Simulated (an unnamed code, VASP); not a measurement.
# Ga21As21H20 (GaAs wire along [110], 42 atoms a period, H-terminated): VASP beside the unnamed code

Wanted: the spread between two codes on one cell, functional and k mesh. The structure shown is the end of the unnamed-code relaxation below.

Method: plane waves, with VASP 6.6.1 beside it; PBE, in the unnamed code.

**1. The structure**

The cell holds 62 atoms: 21 As, 20 H and 21 Ga. Cell: a = 24.420 Å, b = 25.644 Å, c = 4.126 Å, α = 90.0°, β = 90.0°, γ = 90.0°. Vacuum lies along a and b. The structure's axis is c.

**2. The unnamed code: relaxation, PBE**

The unnamed code runs on its PAW soft_1 files.

This run makes the geometry at which the two programs are then compared.

The input, input.yaml:

```yaml
crystal:
  lattice:
    - [24.42, 0.0, 0.0]
    - [0.0, 25.644, 0.0]
    - [0.0, 0.0, 4.0658639918]
  atoms:
    - { symbol: As, position: [0.175876041, 0.42071676, 0.0] }
    - { symbol: H, position: [0.197386548, 0.291134924, 0.0] }
    - { symbol: Ga, position: [0.234741725, 0.341441608, 0.0] }
    - { symbol: Ga, position: [0.234741725, 0.499991912, 0.0] }
    - { symbol: As, position: [0.411338776, 0.262166456, 0.0] }
    - { symbol: As, position: [0.411338776, 0.42071676, 0.0] }
    - { symbol: H, position: [0.432849283, 0.867399203, 0.0] }
    - { symbol: Ga, position: [0.47020446, 0.341441608, 0.0] }
    - { symbol: Ga, position: [0.47020446, 0.182891304, 0.0] }
    - { symbol: Ga, position: [0.47020446, 0.499991912, 0.0] }
    - { symbol: As, position: [0.646801512, 0.262166456, 0.0] }
    - { symbol: As, position: [0.646801512, 0.42071676, 0.0] }
    - { symbol: H, position: [0.683447413, 0.212814962, 0.0] }
    - { symbol: Ga, position: [0.705667196, 0.341441608, 0.0] }
    - { symbol: Ga, position: [0.705667196, 0.499991912, 0.0] }
    - { symbol: H, position: [0.86075374, 0.42071676, 0.182708374] }
    - { symbol: H, position: [0.86075374, 0.579267064, 0.182708374] }
    - { symbol: H, position: [0.139230139, 0.42071676, 0.311267102] }
    - { symbol: H, position: [0.139230139, 0.579267064, 0.311267102] }
    - { symbol: As, position: [0.293607409, 0.341441608, 0.5] }
    - { symbol: As, position: [0.293607409, 0.658542215, 0.5] }
    - { symbol: As, position: [0.293607409, 0.499991912, 0.5] }
    - { symbol: H, position: [0.315117915, 0.211859772, 0.5] }
    - { symbol: H, position: [0.315117915, 0.788124051, 0.5] }
    - { symbol: Ga, position: [0.352473092, 0.262166456, 0.5] }
    - { symbol: Ga, position: [0.352473092, 0.42071676, 0.5] }
    - { symbol: Ga, position: [0.352473092, 0.579267064, 0.5] }
    - { symbol: Ga, position: [0.352473092, 0.737817367, 0.5] }
    - { symbol: As, position: [0.529070144, 0.341441608, 0.5] }
    - { symbol: As, position: [0.529070144, 0.182891304, 0.5] }
    - { symbol: As, position: [0.529070144, 0.658542215, 0.5] }
    - { symbol: As, position: [0.529070144, 0.499991912, 0.5] }
    - { symbol: As, position: [0.529070144, 0.817092519, 0.5] }
    - { symbol: H, position: [0.565716046, 0.13353981, 0.5] }
    - { symbol: H, position: [0.565716046, 0.866444013, 0.5] }
    - { symbol: Ga, position: [0.587935828, 0.262166456, 0.5] }
    - { symbol: Ga, position: [0.587935828, 0.42071676, 0.5] }
    - { symbol: Ga, position: [0.587935828, 0.579267064, 0.5] }
    - { symbol: Ga, position: [0.587935828, 0.737817367, 0.5] }
    - { symbol: As, position: [0.764532879, 0.341441608, 0.5] }
    - { symbol: As, position: [0.764532879, 0.658542215, 0.5] }
    - { symbol: As, position: [0.764532879, 0.499991912, 0.5] }
    - { symbol: H, position: [0.801178781, 0.292090114, 0.5] }
    - { symbol: H, position: [0.801178781, 0.707893709, 0.5] }
    - { symbol: Ga, position: [0.823398563, 0.42071676, 0.5] }
    - { symbol: Ga, position: [0.823398563, 0.579267064, 0.5] }
    - { symbol: H, position: [0.139230139, 0.42071676, 0.688732898] }
    - { symbol: H, position: [0.139230139, 0.579267064, 0.688732898] }
    - { symbol: H, position: [0.86075374, 0.42071676, 0.817291626] }
    - { symbol: H, position: [0.86075374, 0.579267064, 0.817291626] }
    - { symbol: As, position: [0.175876041, 0.579267064, 0.0] }
    - { symbol: H, position: [0.197386548, 0.708848899, 0.0] }
    - { symbol: Ga, position: [0.234741725, 0.658542215, 0.0] }
    - { symbol: As, position: [0.411338776, 0.579267064, 0.0] }
    - { symbol: As, position: [0.411338776, 0.737817367, 0.0] }
    - { symbol: H, position: [0.432849283, 0.13258462, 0.0] }
    - { symbol: Ga, position: [0.47020446, 0.658542215, 0.0] }
    - { symbol: Ga, position: [0.47020446, 0.817092519, 0.0] }
    - { symbol: As, position: [0.646801512, 0.579267064, 0.0] }
    - { symbol: As, position: [0.646801512, 0.737817367, 0.0] }
    - { symbol: H, position: [0.683447413, 0.787168861, 0.0] }
    - { symbol: Ga, position: [0.705667196, 0.658542215, 0.0] }
kpoints:
  mp_grid: { grid: [1, 1, 20] }
scf:
  occupations: { method: fermi_dirac, width: 0.05 }
hamiltonian:
  xc: pbe
  pseudopotentials: { kind: paw, paw: { folder: soft_1 } }
relax:
  cell: { fix: [a, b, alpha, beta, gamma] }
  max_steps: 45
  f_tol: 0.03
```

Run with:

```bash
> dft run input.yaml --threads 16 --pin off --max-ram 61440MiB --backend cuda --events-out ev --progress --plain --runs-dir out --max-vram 78GiB
```

Numbers of over 12 decimals in the logs are rounded to 6 here.

Log:

```text
Engine: dft, aarch64-unknown-linux-gnu
Pseudopotentials: kind: paw
Pseudopotential: As, paw, valence charge 15, recommended cutoff 420 eV (normal), soft_1/As.paw
Pseudopotential: H, paw, valence charge 1, recommended cutoff 420 eV (normal), soft_1/H.paw
Pseudopotential: Ga, paw, valence charge 13, recommended cutoff 420 eV (normal), soft_1/Ga.paw
Functional definition: PBE
  parameter kappa = 0.804
  parameter beta = 0.066725
  exchange = pbe_x(kappa = kappa, mu = beta*pi^2/3)
  correlation = pbe_c(beta = beta)
[...]
Crystal: 62 atoms, lattice volume = 2546.152 Å³
Basis set: ecut = 420 eV, 49757 PW (Γ), exchange–correlation on 360×360×60 points (8 copies of the dense FFT grid, shifted against one another)
Bands: 366, of which v1, the nominal top of the filled ones, is band 304 counted from 1 (303 counted from 0)
Symmetry: 4 space group operations
Space group: Pmm2 (ITA 25), of the structure as read, at distance tolerance 1.4e-4 Å
k-points: 11 of 20
Non-local potential: As, projectors of the file, l = 0: 2, l = 1: 2, l = 2: 3, l = 3: 1
Non-local potential: H, projectors of the file, l = 0: 2, l = 1: 1
Non-local potential: Ga, projectors of the file, l = 0: 2, l = 1: 2, l = 2: 3, l = 3: 1
PAW form: soft (Blöchl's): semilocal exchange-correlation on the pseudo side does not see the compensation charge
PAW one-centre angular grid: As, 590 points (default); XC on 64 Gauss nodes
PAW one-centre angular grid: H, 110 points (default); XC on 64 Gauss nodes
PAW one-centre angular grid: Ga, 590 points (default); XC on 64 Gauss nodes
Initial density: superposition of atomic densities (neutral atoms: chi_scale 0, normalization atom)
Initial wavefunctions: pseudopotential atomic-orbital guess
[...]
Functional: x = pbe(κ = 0.804, μ = 0.219515), c = pbe(β = 0.066725)
SCF iter   1: F=—  HF=-181753.517122 eV  |F-HF|=—  |Δ(HF+E_count)|=         —  Δρ=3.32e-2  dr2=3.07e1  ethr=3.10e-3  ⟨swp⟩=5.8  Hψ=15284  notcnv=0  defer=218
preconditioner: auto → Resta (q_TF=auto, 2.149 Å⁻¹)  ε∞=2.2  [insulator: Δε(μ)=1.227 eV  Ē_g=13.581 eV  σ=0.050 eV  W_gap=1.00  n_scr=462 (ndim 8)  ℏωp=14.7 eV  f_vac=0.517  D(μ)=0.00/eV (n_scr^D=0)  ε∞_Penn≈2.2  vacuum switching on, ρ_ref=1.3e-2 e/Å³]
SCF iter   2: F=—  HF=-181746.963855 eV  |F-HF|=—  |Δ(HF+E_count)|=    6.55e0  Δρ=1.57e-2  dr2=1.05e1  ethr=3.10e-3  ⟨swp⟩=3.0  Hψ=5443  notcnv=0  defer=594
preconditioner: auto → LDOS  [insulator: Δε(μ)=0.127 eV  Ē_g=13.848 eV  σ=0.050 eV  W_gap=0.56  n_scr=462 (ndim 8)  ℏωp=14.7 eV  f_vac=0.526  D(μ)=2.81/eV (n_scr^D=8)  ε∞_Penn≈2.1  β→1.0]
SCF iter   3: F=—  HF=-181746.320565 eV  |F-HF|=—  |Δ(HF+E_count)|=   6.43e-1  Δρ=4.89e-3  dr2=5.44e0  ethr=1.73e-3  ⟨swp⟩=3.0  Hψ=5847  notcnv=0  defer=465
[...]
SCF iter  13: F=-181745.509360 eV  HF=-181745.509360 eV  |F-HF|=1.92e-8  |Δ(HF+E_count)|=   2.88e-7  Δρ=9.68e-7  dr2=8.12e-8  ethr=1.64e-11  ⟨swp⟩=2.4  Hψ=11946  notcnv=0
SCF 1 converged in 13 iterations: F = -181745.509360 eV  dr2 = 8.12e-8
  greatest PAW one-centre occupation: 0.999 electrons in one spin orbital (limit 2), on the As atom at site 0 (counted from 0), in its partial waves of l = 2
relax step   1: F+E_penalty+E_count = -181745.50936020 eV  Δ(F+E_penalty+E_count) = +0.000e0 eV  max|allowed force component| = 8.914e-1 eV/Å  Δτ_max = 0.0000 Å  P = -0.012 GPa  Ω = 2546.152 Å³  fix = [a, b, alpha, beta, gamma]  reactions: a -0.199, b -0.240 GPa  (13 SCF iters, dr2 threshold 1.00e-7 eV, accepted)
[...]
relax step   2: F+E_penalty+E_count = -181746.51814301 eV  Δ(F+E_penalty+E_count) = -1.009e0 eV  max|allowed force component| = 6.273e-1 eV/Å  Δτ_max = 0.1981 Å  P = -0.165 GPa  Ω = 2582.077 Å³  energy of the carried Pulay correction = -5.416e-3 eV  fix = [a, b, alpha, beta, gamma]  reactions: a -0.286, b -0.011 GPa  (9 SCF iters, dr2 threshold 6.20e-6 eV, accepted)
[...]
relax step   3: F+E_penalty+E_count = -181746.63630812 eV  Δ(F+E_penalty+E_count) = -1.182e-1 eV  max|allowed force component| = 1.950e-1 eV/Å  Δτ_max = 0.1097 Å  P = -0.050 GPa  Ω = 2583.899 Å³  energy of the carried Pulay correction = -5.689e-3 eV  fix = [a, b, alpha, beta, gamma]  reactions: a -0.068, b +0.002 GPa  (8 SCF iters, dr2 threshold 6.20e-6 eV, accepted)
[...]
relax step   4: F+E_penalty+E_count = -181746.64431098 eV  Δ(F+E_penalty+E_count) = -8.003e-3 eV  max|allowed force component| = 1.497e-1 eV/Å  Δτ_max = 0.1530 Å  P = +0.007 GPa  Ω = 2583.298 Å³  energy of the carried Pulay correction = -5.599e-3 eV  fix = [a, b, alpha, beta, gamma]  reactions: a +0.009, b +0.005 GPa  (8 SCF iters, dr2 threshold 2.38e-6 eV, accepted)
[...]
relax step   5: F+E_penalty+E_count = -181746.65784157 eV  Δ(F+E_penalty+E_count) = -1.353e-2 eV  max|allowed force component| = 8.526e-2 eV/Å  Δτ_max = 0.0558 Å  P = -0.008 GPa  Ω = 2582.035 Å³  energy of the carried Pulay correction = -5.410e-3 eV  fix = [a, b, alpha, beta, gamma]  reactions: a -0.029, b -0.006 GPa  (8 SCF iters, dr2 threshold 1.40e-6 eV, accepted)
[...]
relax step   6: F+E_penalty+E_count = -181746.66103724 eV  Δ(F+E_penalty+E_count) = -3.196e-3 eV  max|allowed force component| = 9.253e-3 eV/Å  Δτ_max = 0.0130 Å  P = -0.003 GPa  Ω = 2583.802 Å³  energy of the carried Pulay correction = -5.675e-3 eV  fix = [a, b, alpha, beta, gamma]  reactions: a -0.012, b +0.010 GPa  (7 SCF iters, dr2 threshold 4.54e-7 eV, accepted)
[...]
relax step   7: F+E_penalty+E_count = -181746.66704214 eV  Δ(F+E_penalty+E_count) = -6.005e-3 eV  max|allowed force component| = 9.227e-3 eV/Å  Δτ_max = 0.0000 Å  P = -0.002 GPa  Ω = 2583.802 Å³  fix = [a, b, alpha, beta, gamma]  reactions: a -0.011, b +0.010 GPa  stress off target by 5.09e-3 GPa on what of the cell is left free  SCF on the basis re-selected at this cell (its energy is not comparable with the rows above)  (10 SCF iters)
[...]
- [0.0, 0.0, 4.125987]
  atoms:
    - { symbol: As, position: [0.186425, 0.417945, 0] }
    - { symbol: H, position: [0.195068, 0.286490, 0] }
    - { symbol: Ga, position: [0.238891, 0.330930, 0] }
    - { symbol: Ga, position: [0.241104, 0.5, 0] }
    - { symbol: As, position: [0.410440, 0.261445, 0] }
    - { symbol: As, position: [0.411557, 0.420044, 0] }
    - { symbol: H, position: [0.431773, 0.871615, 0] }
    - { symbol: Ga, position: [0.469495, 0.339569, 0] }
    - { symbol: Ga, position: [0.465391, 0.180289, 0] }
    - { symbol: Ga, position: [0.470223, 0.5, 0] }
    - { symbol: As, position: [0.642049, 0.267955, 0] }
    - { symbol: As, position: [0.646091, 0.422721, 0] }
    - { symbol: H, position: [0.677004, 0.218611, 0] }
    - { symbol: Ga, position: [0.705622, 0.344644, 0] }
    - { symbol: Ga, position: [0.710098, 0.5, 0] }
    - { symbol: H, position: [0.862546, 0.420004, 0.174963] }
    - { symbol: H, position: [0.862546, 0.579996, 0.174963] }
    - { symbol: H, position: [0.144840, 0.422764, 0.272830] }
    - { symbol: H, position: [0.144840, 0.577236, 0.272830] }
    - { symbol: As, position: [0.295208, 0.339179, 0.5] }
    - { symbol: As, position: [0.295208, 0.660821, 0.5] }
    - { symbol: As, position: [0.297504, 0.5, 0.5] }
    - { symbol: H, position: [0.314038, 0.208686, 0.5] }
    - { symbol: H, position: [0.314038, 0.791314, 0.5] }
    - { symbol: Ga, position: [0.352566, 0.257612, 0.5] }
    - { symbol: Ga, position: [0.354045, 0.417992, 0.5] }
    - { symbol: Ga, position: [0.354045, 0.582008, 0.5] }
    - { symbol: Ga, position: [0.352566, 0.742388, 0.5] }
    - { symbol: As, position: [0.527678, 0.342833, 0.5] }
    - { symbol: As, position: [0.523200, 0.187197, 0.5] }
    - { symbol: As, position: [0.527678, 0.657167, 0.5] }
    - { symbol: As, position: [0.528065, 0.5, 0.5] }
    - { symbol: As, position: [0.523200, 0.812803, 0.5] }
    - { symbol: H, position: [0.561480, 0.140173, 0.5] }
    - { symbol: H, position: [0.561480, 0.859827, 0.5] }
    - { symbol: Ga, position: [0.584663, 0.263362, 0.5] }
    - { symbol: Ga, position: [0.588389, 0.421427, 0.5] }
    - { symbol: Ga, position: [0.588389, 0.578573, 0.5] }
    - { symbol: Ga, position: [0.584663, 0.736638, 0.5] }
    - { symbol: As, position: [0.762181, 0.349085, 0.5] }
    - { symbol: As, position: [0.762181, 0.650915, 0.5] }
    - { symbol: As, position: [0.766807, 0.5, 0.5] }
    - { symbol: H, position: [0.791694, 0.296524, 0.5] }
    - { symbol: H, position: [0.791694, 0.703476, 0.5] }
    - { symbol: Ga, position: [0.831429, 0.424008, 0.5] }
    - { symbol: Ga, position: [0.831429, 0.575992, 0.5] }
    - { symbol: H, position: [0.144840, 0.422764, 0.727170] }
    - { symbol: H, position: [0.144840, 0.577236, 0.727170] }
    - { symbol: H, position: [0.862546, 0.420004, 0.825037] }
    - { symbol: H, position: [0.862546, 0.579996, 0.825037] }
    - { symbol: As, position: [0.186425, 0.582055, 0] }
    - { symbol: H, position: [0.195068, 0.713510, 0] }
    - { symbol: Ga, position: [0.238891, 0.669070, 0] }
    - { symbol: As, position: [0.411557, 0.579956, 0] }
    - { symbol: As, position: [0.410440, 0.738555, 0] }
    - { symbol: H, position: [0.431773, 0.128385, 0] }
    - { symbol: Ga, position: [0.469495, 0.660431, 0] }
    - { symbol: Ga, position: [0.465391, 0.819711, 0] }
    - { symbol: As, position: [0.646091, 0.577279, 0] }
    - { symbol: As, position: [0.642049, 0.732045, 0] }
    - { symbol: H, position: [0.677004, 0.781389, 0] }
    - { symbol: Ga, position: [0.705622, 0.655356, 0] }
```

The job ended after 30 s (1 × NVIDIA GB200 (shared by up to 2 runs) with 16 threads of Arm Neoverse V2, shared host; peak memory 2 GiB).

In the SCF lines HF is the Harris–Foulkes energy and dr2 the Hartree energy of the density residual, in eV; the loop may stop once dr2 is under the threshold and the program's other checks hold. Hψ counts applications of the Hamiltonian.

(Part 1 of 2 ends here.)

[Lines on the potential files, build, host, timing and source positions are cut from VASP's logs without a mark.]

[Logs are printed without paths, hosts, clocks, repeated set-up lines and the standing remarks that a program may print on its own settings, such as how far it seeks lower states.]

[Hosts, paths, dates, database ids (printed as entryN), source tags and the programs' standing remarks are cut or masked in the printed files.]

[VASP runs that did not converge can be left out without a line of their own.]
